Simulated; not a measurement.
Theory: DFT PBE, scalar-relativistic, plane waves, PAW. All cells share a 420 eV cutoff and Γ-centred k meshes spaced at most about 0.3 Å⁻¹ (2π included). No spin polarisation in the final relaxations.

Temperature and zero-point effects are left out.

Two relaxed structures of Si2Ge3C5:

1.

Space group P3m1 (No. 156). a = 3.190 Å, b = 3.190 Å, c = 13.074 Å, α = 90.00°, β = 90.00°, γ = 120.00°
```tsv
atom	site	symmetry	x	y	z
Si	1a	3m.	0.0000	0.0000	0.7971
Si	1b	3m.	0.3333	0.6667	0.6043
Ge	1a	3m.	0.0000	0.0000	0.4042
Ge	1b	3m.	0.3333	0.6667	0.9952
Ge	1c	3m.	0.6667	0.3333	0.1996
C	1a	3m.	0.0000	0.0000	0.9422
C	1c	3m.	0.6667	0.3333	0.3519
C	1b	3m.	0.3333	0.6667	0.1475
C	1a	3m.	0.0000	0.0000	0.5579
C	1b	3m.	0.3333	0.6667	0.7502
```

2.

Space group P3m1 (No. 156). a = 3.190 Å, b = 3.190 Å, c = 13.070 Å, α = 90.00°, β = 90.00°, γ = 120.00°
```
atom  site  symmetry       x       y       z
  Si    1a       3m.  0.0000  0.0000  0.8018
  Si    1c       3m.  0.6667  0.3333  0.1996
  Ge    1a       3m.  0.0000  0.0000  0.3969
  Ge    1b       3m.  0.3333  0.6667  0.0002
  Ge    1b       3m.  0.3333  0.6667  0.6017
   C    1a       3m.  0.0000  0.0000  0.9470
   C    1c       3m.  0.6667  0.3333  0.3441
   C    1b       3m.  0.3333  0.6667  0.1540
   C    1a       3m.  0.0000  0.0000  0.5491
   C    1b       3m.  0.3333  0.6667  0.7557
```

Task: Which arrangement of the elements on these sites is preferred, and by what margin?

Result: Cell 2 is lower, by 4 meV/atom. The two share one framework of sites and differ in which element sits where. Cell 1 has space group P3m1 (No. 156), 11.5 Å³/atom and a gap of 1.81 eV on its mesh; cell 2 has space group P3m1 (No. 156), 11.5 Å³/atom and a gap of 1.82 eV. Counting C atoms around Ge and Si (those within 1.25 times the shortest such distance or 1.15 times the sum of covalent radii), cell 1 and cell 2 both have Si 4, Ge 4. Even the lower one lies +0.20 eV/atom against the reference forms of the elements (uncorrected), so neither is stable at this level. In cell 1, Si on its first site is surrounded by 4 C at 1.90–1.94 Å; Ge on its first site has 4 C at 1.96–2.01 Å; around C on its first site lie 1 Si at 1.90 Å and 3 Ge at 1.97 Å; 7 more sites not described. In cell 2, Si on its first site has 4 C at 1.90–1.94 Å; around Ge on its first site lie 4 C at 1.97–1.99 Å; around C on its first site lie 1 Si at 1.90 Å and 3 Ge at 1.97 Å; 7 more sites not described. Both come from invented guesses.

Kohn–Sham gaps at this level usually fall short of measured ones. Cells relaxed within their symmetry can be saddle points.

Of two of the runs behind this (PBE cell relaxation; inputs of 10 atoms), the shorter took 3.2 min of wall time and the longer 3.3 min, on one thread of Intel Xeon at 2.5 GHz (Skylake/Cascade Lake). Launch command: `dft run input.yaml --threads 1 --pin off --max-ram 2560MiB --backend cpu --events-out ev --progress --plain --runs-dir out`. The hosts were shared with other jobs. The program was a development build.
